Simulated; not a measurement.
**Structure search for Y2Si3O**

These are results of DFT PBE, scalar-relativistic, plane waves, PAW, not measurements. Settings: cutoff 420 eV, Γ-centred meshes spaced at most about 0.3 Å⁻¹, and about 0.25 Å⁻¹ or finer for metals (2π included), Gaussian smearing. No spin polarisation.

Formation energies are uncorrected and refer to the elements' standard structures at the same level (O₂ as a molecule).

Temperature and zero-point effects are left out. Larger cells and other orderings weren't all tried, so the list isn't exhaustive.

Invented guesses were relaxed alike, and ends that match in structure were merged. ΔE counts from the first row. Coordination counts Si or Y atoms around O (for each partner element, those within 1.25 times its shortest distance or 1.15 times the sum of covalent radii, where it is the nearest in units of that sum or under 1.3; the shortest distance is added where it is long for a bond). The ends were matched against large subsets of the Crystallography Open Database and the Materials Project, so a missing match doesn't prove that a structure is unreported.

```
#                                        reached from  type and space group  atoms  Å³/atom     coordination  ΔE (meV/atom)  gap on mesh (eV)  in databases
1  a relaxed cell, shaken at random and relaxed again         C2/m (No. 12)      6     19.8              O 4              0              0.00      no match
2                               Li3SmSb2 type (P-3m1)       P-3m1 (No. 164)      6     17.2              O 6            255              0.00      no match
3                               Sr2Al3Ge type (P-6m2)       P-6m2 (No. 187)      6     17.8              O 9            448              0.00      no match
4                               Hf2CuSb3 type (P-4m2)       P-4m2 (No. 115)      6     18.0              O 4            564              0.00      no match
5                               YbCo3B2 type (P6/mmm)      P6/mmm (No. 191)      6     18.8              O 6            893              0.00      no match
6                                         random cell      P6/mmm (No. 191)      6     22.1  O 12 from 4.0 Å           1158              0.00      no match
7                                         random cell       P-6m2 (No. 187)      6     24.8              O 3           1190              0.00      no match
8                                         random cell       P-6m2 (No. 187)      6     29.7              O 3           1514              0.00      no match
```

The lowest: Space group C2/m (No. 12), monoclinic, a = 9.124 Å, b = 3.431 Å, c = 7.632 Å, β = 96.3°. Y has 2 O at 2.37 Å and 6 Si at 2.89–3.12 Å; Si on a site of symmetry m has 2 Si at 2.45 Å, 2 Si at 2.61 Å, 1 Si at 2.84 Å and 4 Y at 2.97–3.12 Å; around Si on a site of symmetry 2/m lie 4 Si at 2.61 Å, 2 Si at 2.84 Å and 4 Y at 2.89 Å; around O lie 4 Y at 2.37 Å. Its energy over the elements is −1.09 eV/atom. A negative formation energy is needed for stability but isn't enough: competing phases decide. An observed structure of this formula, if there is one, may be missing.

Space group C2/m (No. 12). a = 9.124 Å, b = 3.431 Å, c = 7.632 Å, α = 90.00°, β = 96.28°, γ = 90.00°
```tsv
atom	site	symmetry	x	y	z
Y	4i	m	0.9420	0.5000	0.7890
Si	4i	m	0.7910	0.5000	0.4021
Si	2c	2/m	0.0000	0.0000	0.5000
O	2a	2/m	0.0000	0.0000	0.0000
```

The second: Space group P-3m1 (No. 164), trigonal, a = 4.036 Å, c = 7.324 Å. Y is surrounded by 3 O at 2.67 Å, 4 Si at 2.90–3.00 Å, 3 Si at 3.32 Å and 3 Y at 3.49 Å; Si on a site of symmetry 3m is surrounded by 3 Si at 2.42 Å, 3 Si at 2.66 Å and 4 Y at 2.90–3.00 Å; Si on a site of symmetry -3m is surrounded by 6 Si at 2.42 Å and 6 Y at 3.32 Å; O has 6 Y at 2.67 Å. Counting Si or Y atoms around O, the first has O 4 and the second has O 6. The first holds Si–Si chains (shortest 2.45 Å); the second holds Si–Si nets (shortest 2.42 Å). Shaken at random and relaxed again, row 2 falls into row 1, 255 meV/atom lower, so it is a saddle point or a shallow minimum. Cells without such a test can be saddle points. Some structure types and database cells were kept out of the candidates from the start, so a known form may be missing.
